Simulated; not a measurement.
# ¹⁷O NMR of the central transition in Si2N2O under strain

Cell: a refined structure from the COD, relaxed with PBE at fixed cell and then changed (z stretched by 1 %, ions relaxed).

```yaml
crystal:
  lattice:
    - [4.43450, -2.74650, 0.00000]
    - [4.43450, 2.74650, 0.00000]
    - [0.00000, 0.00000, 4.89749]
  atoms:
    - { symbol: Si, position: [0.02434, 0.32862, 0.27633] }
    - { symbol: Si, position: [0.97566, 0.67138, 0.77633] }
    - { symbol: Si, position: [0.67138, 0.97566, 0.27633] }
    - { symbol: Si, position: [0.32862, 0.02434, 0.77633] }
    - { symbol: N, position: [0.09111, 0.34028, 0.62112] }
    - { symbol: N, position: [0.90889, 0.65972, 0.12112] }
    - { symbol: N, position: [0.65972, 0.90889, 0.62112] }
    - { symbol: N, position: [0.34028, 0.09111, 0.12112] }
    - { symbol: O, position: [0.77868, 0.22132, 0.22111] }
    - { symbol: O, position: [0.22132, 0.77868, 0.72111] }
```

Atom numbers follow the list; atoms alike are taken as one site, whose name carries the number of the first.

Method: Kohn–Sham DFT, PBE, plane waves and PAW, scalar-relativistic, 420 eV cutoff, Γ-centred 7×7×6 k-points, Fermi–Dirac smearing 0.02 eV.

¹⁷O has I = 5/2 and Q = -25.58 mb (Pyykkö 2018); at 23.5 T its Larmor frequency is ν₀ = 135.7 MHz. Only the quadrupole interaction is simulated: positions count from each site's isotropic chemical shift, and J coupling is left out, as are shift anisotropy and dipolar coupling, which fast spinning averages.

Simulated pattern of one O site (fast magic-angle spinning, Gaussian broadening 0.1 kHz):

```csv
offset (kHz),height
-3.517,0
-3.410,1
-3.304,5
-3.198,6
-3.092,6
-2.986,6
-2.879,6
-2.773,6
-2.667,6
-2.561,7
-2.455,7
-2.348,7
-2.242,14
-2.136,57
-2.030,82
-1.923,59
-1.817,48
-1.711,44
-1.605,41
-1.499,40
-1.392,40
-1.286,40
-1.180,41
-1.074,43
-0.968,46
-0.861,50
-0.755,59
-0.649,80
-0.543,100
-0.437,56
-0.330,5
-0.224,0
```

Problem. Which |C_Q| and η does the pattern imply?

Solution. The pattern spans 2.97 kHz before broadening and its centre of gravity is at -1.35 kHz, which fixes P_Q; the places of the horns and steps fix η. That gives P_Q = 5.53 MHz, |C_Q| = 5.52 MHz and η = 0.08. The sign of C_Q can't be read from the pattern.

At O V_zz runs parallel to the line that joins its two neighbours (within 1°).

The relaxation (5 steps) took 21 s of wall time (76 s of CPU time) and 0.62 GiB at its peak, on 4 threads of Intel Xeon Platinum 8488C (Sapphire Rapids) (x86_64; 16 cores open to the job, memory cap 8.0 GiB, no GPU), a shared host with a load of 0.4 a core.
